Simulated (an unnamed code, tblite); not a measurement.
CsSrBr3: GFN1-xTB, run from Python

These are simulated results from tblite 0.8.0, not measurements. The cell was built from a prototype and was relaxed with r2SCAN in plane waves (unnamed code). It may be hypothetical. All runs are without spin polarisation.

Space group Pm-3m (No. 221), cubic; conventional cell a = 5.964 Å, 42.43 Å³ an atom. Cs is surrounded by 12 Br at 4.22 Å; Sr is surrounded by 6 Br at 2.98 Å; Br is surrounded by 2 Sr at 2.98 Å and 4 Cs at 4.22 Å.

tblite solves periodic systems at the zone centre alone, so the script builds a cluster of 2×2×2 conventional cells (40 atoms), which folds in a coarse mesh of k points.

Input script:

```python
import json
from ase import Atoms
from ase.build import make_supercell
from ase.units import Bohr, GPa, Hartree
from tblite.interface import Calculator

atoms = Atoms(['Cs', 'Sr', 'Br', 'Br', 'Br'],
              cell=[[5.96416709, 0.0, 0.0], [0.0, 5.96416709, 0.0], [0.0, 0.0, 5.96416709]],
              scaled_positions=[[0.0, 0.0, 0.0], [0.5, 0.5, 0.5], [0.5, 0.5, 0.0], [0.5, 0.0, 0.5], [0.0, 0.5, 0.5]],
              pbc=True)
cluster = make_supercell(atoms, [[2, 0, 0], [0, 2, 0], [0, 0, 2]])
calc = Calculator('GFN1-xTB', cluster.numbers, cluster.positions / Bohr, lattice=cluster.cell[:] / Bohr, periodic=cluster.pbc)
calc.set('temperature', 0.02 / Hartree)
calc.set('max-iter', 150)
res = calc.singlepoint()
levels = res.get('orbital-energies') * Hartree
nv = round(res.get('orbital-occupations').sum() / 2)
cells = len(cluster) // len(atoms)
out = {'energy_per_cell': res.get('energy') * Hartree / cells, 'homo': levels[nv - 1], 'lumo': levels[nv],
       'stress': (-res.get('virial') * Hartree / cluster.get_volume() / GPa).tolist(), 'charges': res.get('charges')[:len(atoms)].tolist(), 'electrons': 2 * nv / cells}
json.dump(out, open('results.json', 'w'))
for key, value in out.items():
    print(key, value)
```

Command: `python run.py`.

The log:

```
------------------------------------------------------------
  cycle        total energy    energy error   density error
------------------------------------------------------------
      1     -101.4369618614  -1.0135435E+02   6.7525336E-01
      2      147.9186277225   2.4935559E+02   6.0900006E-01
      3      408.0033622162   2.6008473E+02   8.3755846E-01
      4      144.6859940171  -2.6331737E+02   5.3666482E-01
      5     -34.72418063766  -1.7941017E+02   3.2478689E-01
      6     -49.48908006835  -1.4764899E+01   2.8078061E-01
      7     -41.34372944739   8.1453506E+00   2.9641156E-01
      8      325.4020355950   3.6674577E+02   6.7167943E-01
      9     -67.72118339082  -3.9312322E+02   2.5757780E-01
     10     -63.30753531707   4.4136481E+00   2.3744852E-01
     11     -85.77014117529  -2.2462606E+01   1.3758407E-01
     12     -90.87233236655  -5.1021912E+00   1.1477209E-01
     13     -85.93297613420   4.9393562E+00   1.3517613E-01
     14     -86.70529799606  -7.7232186E-01   1.3261579E-01
     15     -97.17433358840  -1.0469036E+01   8.5481176E-02
     16     -102.1984852934  -5.0241517E+00   4.3258367E-02
     17     -101.7233877033   4.7509759E-01   4.6526474E-02
     18     -99.76340179349   1.9599859E+00   6.6080615E-02
     19     -102.9963942316  -3.2329924E+00   1.8002601E-02
     20     -103.0337554526  -3.7361221E-02   1.3712854E-02
     21     -103.0954514118  -6.1695959E-02   8.4812256E-03
     22     -103.0603748299   3.5076582E-02   7.1746348E-03
     23     -103.1081794206  -4.7804591E-02   1.7574130E-03
     24     -103.1089415128  -7.6209219E-04   1.3581327E-03
     25     -103.1107230149  -1.7815020E-03   1.4311106E-04
     26     -103.1107343929  -1.1377979E-05   7.4020011E-05
     27     -103.1107333485   1.0443266E-06   8.0781779E-05
     28     -103.1107392974  -5.9489105E-06   1.6089173E-05
     29     -103.1107390904   2.0699730E-07   2.1149979E-05
     30     -103.1107394979  -4.0750540E-07   2.5146851E-06
------------------------------------------------------------

energy_per_cell -350.72326696706847
homo 32.12694122341859
lumo 34.501539239179834
stress [[-3.854514695239723, -0.002255414649233673, -0.0022554146492416148], [-0.002255414649233663, -3.854514695239261, -0.0022554146493116174], [-0.0022554146492416187, -0.002255414649311603, -3.8545146952398897]]
charges [0.5546009546998241, 0.8088059333392758, -0.4460929591515204, -0.4460929591514831, -0.4460929591514926]
electrons 24.0
```

The cycle table is in hartree for the whole cluster, and the lines after it are in eV (the energy for one cell). The printed stress is in GPa and positive in compression, and the pressure is its mean diagonal.

GFN1-xTB gives a gap of 2.37 eV. On the same cell, plane-wave PBE (unnamed code, 4×4×4 k points and the special points) gives a gap of 4.25 eV and r2SCAN a gap of 4.93 eV; on shared hosts these took about 5 and 13 core-seconds on the 5-atom cell. Spin-orbit coupling, left out in all these runs, can cut or reorder the gap by tenths of an eV, up to about 1 eV with Pb or Bi. xTB was fitted to molecules, so gaps, charges and pressures of solids can be far off, and the gap also depends on the size of the cluster.

The same script was run on cells scaled at fixed shape and fractional coordinates:

```json
{"volume (Å³/atom)": "37.34", "energy (meV/atom)": "-98.8", "pressure (GPa, positive in compression)": "-2.04", "gap (eV)": "3.08"}
{"volume (Å³/atom)": "39.88", "energy (meV/atom)": "-56.4", "pressure (GPa, positive in compression)": "-3.20", "gap (eV)": "2.71"}
{"volume (Å³/atom)": "42.43", "energy (meV/atom)": "0.0", "pressure (GPa, positive in compression)": "-3.85", "gap (eV)": "2.37"}
{"volume (Å³/atom)": "44.98", "energy (meV/atom)": "64.6", "pressure (GPa, positive in compression)": "-4.23", "gap (eV)": "2.08"}
{"volume (Å³/atom)": "47.52", "energy (meV/atom)": "133.6", "pressure (GPa, positive in compression)": "-4.43", "gap (eV)": "1.81"}
```

The minimum lies beyond the smallest of these volumes.

xTB was fitted mostly to molecules, and a small cluster samples few k points, so gaps, pressures and kinks along a curve can be far from a solid's.

Spin-orbit coupling is left out.
